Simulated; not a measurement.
**What a change of settings does: LiAg (CsCl type)**

First run: DFT, PBEsol, PAW with the program's default frozen-core files, scalar-relativistic.

Command: `dft run input.yaml --threads 1 --pin off --max-ram 2048MiB --backend cpu --events-out ev --progress --plain --runs-dir out` It took 8.4 s on 1 thread of Arm Neoverse V2, with other jobs on the host, peak memory 0.3 GiB.

```yaml
crystal:
  lattice:
    - [2.8868980576, 0.0, 0.0]
    - [0.0, 2.8868980576, 0.0]
    - [0.0, 0.0, 2.8868980576]
  atoms:
    - { symbol: Li, position: [0.0, 0.0, 0.0] }
    - { symbol: Ag, position: [0.5, 0.5, 0.5] }
kpoints:
  mp_grid: { grid: [13, 13, 13] }
  band_path:
    path:
      - [0.0, 0.0, 0.0]
      - [0.0, 0.5, 0.0]
      - [0.5, 0.5, 0.0]
      - [0.0, 0.0, 0.0]
      - [0.5, 0.5, 0.5]
      - [0.0, 0.5, 0.0]
      - [0.5, 0.5, 0.5]
      - [0.5, 0.5, 0.0]
    npoints: 14
scf:
  occupations: { method: fermi_dirac, width: 0.05 }
hamiltonian:
  xc: pbesol
  pseudopotentials: { kind: paw }
output:
  forces: true
  stress: true
  eigenvalues: true
  populations: true
  bader: true
  write_density: true
  write_potential: true
  elf: true
  volumetric_format: npy
```

The cell comes from a relaxation on PAW files under the same functional, begun from a prototype that needn't be the stable phase.

This run: volume at 0.8 of the series' base cell.

It converges in 6 SCF iterations at a pressure of 19.13 GPa, cutoff 420 eV.

A second input differs as follows:

```diff
 scf:
-  occupations: { method: fermi_dirac, width: 0.05 }
+  occupations: { method: fixed }
+  max_iter: 75
 hamiltonian:
   populations: true
-  bader: true
-  write_density: true
-  write_potential: true
-  elf: true
-  volumetric_format: npy
```

Task: What is wrong with it, and what does the program do?

Result: The change was made to test fixed occupations whatever the gap. The run converges in 6 SCF iterations at a pressure of 20.2 GPa, cutoff 420 eV, free energy +183.3 meV/atom against the first run's. Compare each number with the sound run's before taking it for a property of the system. The log ends:
```
--- Band table (eV; the first three rows and the last of 84) ---
  k-point 0: bands = ["-78.1613", "-41.6067", "-41.6067", "-41.6067", "-30.3931", "7.1832", "7.9844", "7.9844", "10.2999", "10.2999", "10.2999", "22.3169", "22.3169", "22.3169", "28.2496"]
  k-point 1: bands = ["-78.1610", "-41.6119", "-41.6063", "-41.6063", "-30.3919", "7.2732", "8.0004", "8.0506", "10.2428", "10.2428", "10.3046", "21.6744", "22.4951", "22.4951", "28.1752"]
  k-point 2: bands = ["-78.1601", "-41.6263", "-41.6052", "-41.6052", "-30.3887", "7.4684", "8.0453", "8.3168", "10.0892", "10.0892", "10.3176", "20.2650", "23.0123", "23.0123", "27.9650"]
  k-point 83: bands = ["-78.1442", "-41.6778", "-41.6777", "-41.6777", "-30.3475", "7.9959", "8.0002", "8.0002", "10.9994", "10.9994", "18.6337", "19.4954", "19.4954", "22.4030", "22.4030"]
--- Löwdin populations: 2 sites ---
  site symbol       q [e]
     0     Li      2.6912
     1     Ag     19.0216
  spilling = 0.013054 (of n_electrons = 22.000000)
```
